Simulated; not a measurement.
**Structure search for SbP₂**

Theory: DFT PBE, scalar-relativistic, plane waves, PAW. Settings: cutoff 420 eV, Γ-centred meshes spaced at most about 0.3 Å⁻¹, and about 0.25 Å⁻¹ or finer for metals (2π included), Gaussian smearing. No spin polarisation.

The zero of energy is the elements' standard structures at the same level; no fitted shifts are applied. The references include black phosphorus.

These are static total energies at zero pressure. Larger cells and other orderings weren't all tried, so the list isn't exhaustive. No dispersion correction is applied, so the spacing and binding between layers, chains or molecules are poorly described (P1), and this can change margins and order among such cells. These runs have no spin–orbit coupling, which can matter for Sb. Kohn–Sham gaps at this level usually fall short of measured ones. The missing spin–orbit coupling can work the other way here. In Fm-3m an odd number of electrons in the primitive cell allows no gap without spin; a larger cell or a magnetic state could open one. The reference form of P is held partly by dispersion forces, which this level lacks.

Invented guesses were relaxed alike, and ends that match in structure were merged. ΔE counts from the first row. Coordination counts P atoms around Sb (those within 1.25 times the shortest such distance or 1.15 times the sum of covalent radii; a plus sign parts nearer from farther groups). The ends were matched against large subsets of the Crystallography Open Database and the Materials Project, so a missing match doesn't prove that a structure is unreported.

```json
{"#": "1", "reached from": "a relaxed cell, shaken at random and relaxed again", "type and space group": "P1 (No. 1)", "atoms": "6", "Å³/atom": "26.3", "coordination": "Sb 3+1", "ΔE (meV/atom)": "0", "gap on mesh (eV)": "0.18", "in databases": "no match"}
{"#": "2", "reached from": "4-, 6-connected net, elements by coordination", "type and space group": "C2/c (No. 15)", "atoms": "6", "Å³/atom": "24.2", "coordination": "Sb 6", "ΔE (meV/atom)": "16", "gap on mesh (eV)": "0.00", "in databases": "no match"}
{"#": "3", "reached from": "fluorite type (Fm-3m)", "type and space group": "fluorite, Fm-3m (No. 225)", "atoms": "3", "Å³/atom": "22.8", "coordination": "Sb 8", "ΔE (meV/atom)": "523", "gap on mesh (eV)": "0.00", "in databases": "no match"}
{"#": "4", "reached from": "rutile type (P4_2/mnm)", "type and space group": "rutile, P4_2/mnm (No. 136)", "atoms": "6", "Å³/atom": "25.3", "coordination": "Sb 6", "ΔE (meV/atom)": "611", "gap on mesh (eV)": "0.00", "in databases": "no match"}
```

The lowest: Space group P1 (No. 1), triclinic, a = 5.422 Å, b = 5.455 Å, c = 5.981 Å, α = 91.9°, β = 90.8°, γ = 116.9°. Sb on its first site has 3 P at 2.59–2.68 Å and 1 P at 3.17 Å; Sb on its second site has 3 P at 2.58–2.64 Å and 1 P at 2.91 Å; P on its first site is surrounded by 1 P at 2.25 Å, 2 Sb at 2.59–2.63 Å and 1 P at 2.72 Å; P on its second site is surrounded by 2 P at 2.25–2.27 Å, 1 Sb at 2.68 Å and 1 Sb at 2.91 Å; P on its third site has 2 P at 2.24–2.27 Å, 1 Sb at 2.64 Å and 1 P at 2.72 Å; 1 more site not described. Its energy over the elements is +0.214 eV/atom. A positive value: parting into the elements would lower its energy. An observed structure of this formula, if there is one, may be missing.

```cif
data_structure
_symmetry_space_group_name_H-M 'P1'
_symmetry_Int_Tables_number 1
_cell_length_a 5.4222
_cell_length_b 5.4551
_cell_length_c 5.9811
_cell_angle_alpha 91.931
_cell_angle_beta 90.750
_cell_angle_gamma 116.944
_cell_volume 157.54
loop_
_atom_site_label
_atom_site_type_symbol
_atom_site_symmetry_multiplicity
_atom_site_Wyckoff_symbol
_atom_site_fract_x
_atom_site_fract_y
_atom_site_fract_z
_atom_site_occupancy
Sb1 Sb 1 a 0.01956 0.01668 0.00231 1
Sb2 Sb 1 a 0.49048 0.47091 0.49260 1
P1 P 1 a 0.67895 0.96921 0.67771 1
P2 P 1 a 0.22990 0.73796 0.76052 1
P3 P 1 a 0.23965 0.76747 0.38225 1
P4 P 1 a 0.84146 0.53776 0.18461 1
```

The second: Space group C2/c (No. 15), monoclinic, a = 6.659 Å, b = 6.695 Å, c = 6.676 Å, β = 102.9°. Sb has 6 P at 2.78–2.83 Å; around P lie 1 P at 2.12 Å and 3 Sb at 2.78–2.83 Å. Counting P atoms around Sb, the first has Sb 3+1 and the second has Sb 6. The first holds P–P units of three or more atoms (shortest 2.24 Å); the second holds P–P pairs (shortest 2.12 Å). Cells relaxed within their symmetry can be saddle points. Some structure types and database cells were kept out of the candidates from the start, so a known form may be missing.
